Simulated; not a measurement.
# Si3P2 polymorphs, one row open

All numbers below come from DFT PBE, scalar-relativistic, plane waves, PAW. Settings: cutoff 420 eV, Γ-centred meshes spaced at most about 0.3 Å⁻¹, and about 0.25 Å⁻¹ or finer for metals (2π included), Gaussian smearing. No spin polarisation.

Temperature and zero-point effects are left out. Rows are sorted by volume; energies count from the lowest form computed. Coordination counts P atoms around Si (those within 1.25 times the shortest such distance or 1.15 times the sum of covalent radii; a plus sign parts nearer from farther groups; the shortest distance is added where it is long for a bond; a slash parts the counts of unlike sites).

```tsv
row	form	source	atoms	coordination	V (Å³/atom)	gap on mesh (eV)	ΔE (meV/atom)
1	P-4m2	invented	5	Si 4 from 2.8 Å/5	15.9	0	0
2	P-3m1	invented	5	Si 5/6 from 2.8 Å	16.0	0	54
3	I4/mmm	invented	5	Si 4/8 from 3.0 Å	16.0	0	18
4	P4mm	invented	5	Si 1+1/4	18.9	0	91
5	P-6m2	invented	5	Si 3	19.1	0	234
6	P4/mmm	invented	5	Si 2/4+8 from 3.4 Å	20.7	0	?
7	P6/mmm	invented	5	Si 2	27.6	0	172
```

The cell of row 6:

Space group P4/mmm (No. 123). a = 4.804 Å, b = 4.804 Å, c = 4.491 Å, α = 90.00°, β = 90.00°, γ = 90.00°
| atom | site | symmetry | x | y | z |
| --- | --- | --- | --- | --- | --- |
| Si | 2f | mmm. | 0.0000 | 0.5000 | 0.0000 |
| Si | 1a | 4/mmm | 0.0000 | 0.0000 | 0.0000 |
| P | 1d | 4/mmm | 0.5000 | 0.5000 | 0.5000 |
| P | 1c | 4/mmm | 0.5000 | 0.5000 | 0.0000 |

Question: How far above the lowest form does the open row lie?

Answer: 0.46 eV/atom, which puts it above row 5, the highest in the table. Counting P atoms around Si, row 6 has Si 2/4+8 from 3.4 Å and the lowest form (row 1) has Si 4 from 2.8 Å/5. Row 6 holds Si–Si nets (shortest 2.40 Å) and P–P chains (shortest 2.25 Å); in the lowest form (row 1) the shortest Si–Si distance is 2.61 Å, near bonding range too and the shortest P–P distance is 3.35 Å.

An observed structure of this formula, if there is one, may be missing.

Cells relaxed within their symmetry can be saddle points. Some candidate types were left out of the draw beforehand, so a known form may be missing.
